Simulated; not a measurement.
Level of theory: DFT PBE, scalar-relativistic, plane waves, PAW, and for the lanthanide a 4f-in-core norm-conserving potential. All cells share a 690 eV cutoff and Γ-centred k meshes spaced about 0.3 Å⁻¹ or finer (0.25 for metals, 2π included). Collinear spin where magnetic atoms keep a moment.

Temperature and zero-point effects are left out.

Compare these two cells of HoRhS3, each relaxed at this level.

A. (ferromagnetic moments up to 0.4 μB)

```
Ho Rh S
1.0
     4.02107    0.00000    0.00000
    -2.01053    3.48235    0.00000
     0.00000    0.00000   15.37756
Ho Rh S
2 2 6
Direct
  0.00000 0.00000 0.50000
  0.00000 0.00000 0.00000
  0.66667 0.33333 0.25000
  0.33333 0.66667 0.75000
  0.00000 0.00000 0.75000
  0.00000 0.00000 0.25000
  0.66667 0.33333 0.09252
  0.66667 0.33333 0.40748
  0.33333 0.66667 0.90748
  0.33333 0.66667 0.59252
```

B. (no moments)

```
Ho Rh S
1.0
     4.02121    0.00000    0.00000
     0.00000    4.02121    0.00000
     0.00000    0.00000    6.41547
Ho Rh S
1 1 3
Cartesian
  2.0106 2.0106 3.2692
  0.0000 0.0000 0.2267
  2.0106 0.0000 1.3342
  0.0000 2.0106 1.3342
  0.0000 0.0000 4.1530
```

Question: Which is lower in energy, and by how much?

Answer: A is lower, by 143 meV/atom. A has space group P6_3/mmc (No. 194), 21.5 Å³/atom and no gap on its mesh; B has space group P4mm (No. 99), 20.7 Å³/atom and no gap. Counting S atoms around Ho and Rh (those within 1.25 times the shortest such distance or 1.15 times the sum of covalent radii, 1.27 where that leaves under three), A has Ho 6, Rh 5 and B has Ho 8, Rh 5. Their magnetic states differ too, which can make part of the margin. The lower one is the more open, so pressure narrows the difference. Both come from trial cells of a structure search.

Trial moments fell under 0.15 μB along the way in P4mm; another start might hold them. With atoms moved at random, A came back. B had no clear such test and can be a saddle point.

The lanthanide is trivalent by construction, without f bands, f moments or other valences.

Run times: 3 of the runs behind this (PBE cell relaxation; inputs of 5 to 10 atoms) needed 36 s to 7.7 min of wall time each, on one thread of Intel Xeon 6975P-C (Granite Rapids). Launch command: `dft run input.yaml --threads 1 --pin off --max-ram 2816MiB --backend cpu --events-out ev --progress --plain --runs-dir out`. The hosts were shared with other jobs. The program was a development build.
